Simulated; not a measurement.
**How far is this MgCd3Te4 from the hull?**

Level of theory: DFT PBE, scalar-relativistic, plane waves, PAW. Settings: cutoff 420 eV, Γ-centred meshes spaced at most about 0.3 Å⁻¹ (2π included), Gaussian smearing. No spin polarisation.

Energies over the elements count from the elements' standard structures at the same level, with no fitted energy shifts.

Temperature and zero-point effects are left out. These runs have no spin–orbit coupling, which can matter for Te. The reference form of Te is held partly by dispersion forces, which this level lacks.

The competitors are the elements and 15 reference phases of this chemical system (from databases or known types, among them CdTe, CdTe2, Mg15Cd, Mg2Cd, Mg3Cd, Mg5Cd, Mg5Te, Mg7Cd), relaxed at the same level; other known phases may be missing.

The candidate was reached from: Mg and Cd ordered on wurtzite sites.

```
Mg Cd Te
1.0
     4.66058    0.00000    0.00000
    -2.33029    4.03618    0.00000
     0.00000    0.00000   15.23766
Mg Cd Te
1 3 4
Direct
  0.33333 0.66667 0.49728
  0.33333 0.66667 0.99894
  0.66667 0.33333 0.25137
  0.66667 0.33333 0.74716
  0.33333 0.66667 0.18732
  0.33333 0.66667 0.68291
  0.66667 0.33333 0.43967
  0.66667 0.33333 0.93537
```

The lowest competing mixture at this composition:

| phase | space group | source | share of atoms | ΔE_f (eV/atom) |
| --- | --- | --- | --- | --- |
| CdTe | F-43m (No. 216) | COD | 0.7500 | -0.464 |
| MgTe | P6_3mc (No. 186) | Materials Project | 0.2500 | -0.883 |

Q: What are the hull's energy here, the candidate's formation energy and its margin?

A: The hull lies at -0.569 eV/atom, the weighted sum of the last column. The candidate has -0.564 eV/atom, which is level with it within the noise. The candidate matches no cell in the subsets of the Crystallography Open Database and the Materials Project at hand. Checks: no imaginary mode on a 2×2×1 q mesh.
